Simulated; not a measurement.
# Equation of state of arsenic, simple cubic

All numbers below come from an electronic-structure code, DFT, BLYP, plane waves (420 eV) with PAW, scalar-relativistic. The PAW files were generated under PBE, with cores re-solved for the functional.

The cell is scaled uniformly from the relaxed one, with fractional coordinates and shape fixed. Energies are extrapolated to zero smearing, pressures are those at the given smearing. Magnetic state: spin not included.

```
V (Å³/atom)  E − E₀ (meV/atom)  P (GPa)
     19.598               68.1     9.88
     20.489               25.8     5.64
     21.380                4.6     2.26
     22.271                0.3    -0.45
     23.162                9.6    -2.64
     24.052               29.8    -4.39
     24.943               58.8    -5.80
```

Fit a third-order Birch-Murnaghan equation.

V₀ = 22.08 Å³/atom, B₀ = 63 GPa, B₀′ = 4.4.

Run times: 7 timed runs behind this (BLYP equation of state) took 0.62 to 0.85 s of wall time each (median 0.64 s), on 2 threads (processor not recorded). The program was a development build.
